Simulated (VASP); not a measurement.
# BAs: MP2 pressure from two volumes

BAs, F-43m (no. 216), 2 atoms in the cell. HF, MP2 total energies; PAW potentials As_GW, B_GW (PBE set).

k mesh of the Hartree-Fock energy: 6 × 6 × 6; Volumes (share of the given one): 0.97, 1.03; Algorithm: Laplace-transformed MP2.

## Input

INCAR.step1:
```
ISMEAR = 0 ; SIGMA = 0.01
EDIFF = 1E-7 ; PREC = Accurate
LASPH = True ; LREAL = False
LCHARG = False ; ENCUT = 400
GGA = PE ; LWAVE = True
ALGO = Normal
```

INCAR.step2:
```
ISMEAR = 0 ; SIGMA = 0.01
EDIFF = 1E-6 ; PREC = Accurate
LASPH = True ; LREAL = False
LCHARG = False ; ENCUT = 400
GGA = PE ; LHFCALC = True
AEXX = 1.0 ; ALDAC = 0.0
AGGAC = 0.0 ; HFRCUT = -1
PRECFOCK = Fast ; ALGO = All
LWAVE = False ; KPAR = 4
```

INCAR.step3:
```
ISMEAR = 0 ; SIGMA = 0.01
EDIFF = 1E-6 ; PREC = Accurate
LASPH = True ; LREAL = False
LCHARG = False ; ENCUT = 400
GGA = PE ; LWAVE = True
ALGO = Normal
```

INCAR.step4:
```
ISMEAR = 0 ; SIGMA = 0.01
EDIFF = 1E-7 ; PREC = Accurate
LASPH = True ; LREAL = False
LCHARG = False ; ENCUT = 400
GGA = PE ; LHFCALC = True
AEXX = 1.0 ; ALDAC = 0.0
AGGAC = 0.0 ; HFRCUT = -1
PRECFOCK = Fast ; LORBITALREAL = True
ALGO = All ; LWAVE = True
```

INCAR.step5, as INCAR.step4 but for:
```
- EDIFF = 1E-7
- ALGO = All
+ EDIFF = 1E-8
+ ALGO = Exact
+ NELM = 1
+ NBANDS = 531
```

INCAR.step6, as INCAR.step5 but for:
```
- HFRCUT = -1
- ALGO = Exact
- NELM = 1
- NBANDS = 531
- LWAVE = True
+ ALGO = ACFDTRK
+ NOMEGA = 8
+ LMP2LT = True
+ KPAR = 2
+ NBANDS = 532
+ LWAVE = False
```

KPOINTS.step1:
```
Automatic mesh
0
Gamma
  6 6 6
  0 0 0
```

KPOINTS.step3:
```
Automatic mesh
0
Gamma
  2 2 2
  0 0 0
```

POSCAR.step1:
```
BAs
1.0
    0.0000000000      2.3643720878      2.3643720878
    2.3643720878      0.0000000000      2.3643720878
    2.3643720878      2.3643720878      0.0000000000
As B
1 1
Direct
    0.7500000000      0.7500000000      0.7500000000
    0.0000000000      0.0000000000      0.0000000000
```

POSCAR.step7:
```
BAs
1.0
    0.0000000000      2.4121500529      2.4121500529
    2.4121500529      0.0000000000      2.4121500529
    2.4121500529      2.4121500529      0.0000000000
As B
1 1
Direct
    0.7500000000      0.7500000000      0.7500000000
    0.0000000000      0.0000000000      0.0000000000
```

Commands (each step's output is kept before the next begins):
```
cat potpaw_PBE.64/As_GW/POTCAR potpaw_PBE.64/B_GW/POTCAR > POTCAR
cp INCAR.step1 INCAR
cp KPOINTS.step1 KPOINTS
cp POSCAR.step1 POSCAR
mpirun -np 4 vasp_std > vasp.out
cp INCAR.step2 INCAR
mpirun -np 4 vasp_std > vasp.out
rm WAVECAR CHG
cp INCAR.step3 INCAR
cp KPOINTS.step3 KPOINTS
mpirun -np 4 vasp_std > vasp.out
cp INCAR.step4 INCAR
mpirun -np 4 vasp_std > vasp.out
cp INCAR.step5 INCAR
mpirun -np 4 vasp_std > vasp.out
cp INCAR.step6 INCAR
mpirun -np 4 vasp_std > vasp.out
rm WAVECAR CHG
cp INCAR.step1 INCAR
cp KPOINTS.step1 KPOINTS
cp POSCAR.step7 POSCAR
mpirun -np 4 vasp_std > vasp.out
cp INCAR.step2 INCAR
mpirun -np 4 vasp_std > vasp.out
rm WAVECAR CHG
cp INCAR.step3 INCAR
cp KPOINTS.step3 KPOINTS
mpirun -np 4 vasp_std > vasp.out
cp INCAR.step4 INCAR
mpirun -np 4 vasp_std > vasp.out
cp INCAR.step5 INCAR
mpirun -np 4 vasp_std > vasp.out
cp INCAR.step6 INCAR
mpirun -np 4 vasp_std > vasp.out
```

## Result

- MP2 pressure (GPa): -0.8
- Pressure in Hartree-Fock (GPa): 3.3
- Volumes (Å³/atom): 13.217, 14.035
- Energy, smaller less larger volume (meV/atom): -3.9
- Pressure from correlation alone (GPa): -4.0

The pressure is the energy difference between the two volumes (0.97 and 1.03 of the given one) over their difference.

VASP 6.6.1 took 615 s on 4 cores (Intel Xeon Platinum 8488C (Sapphire Rapids)), a shared host.
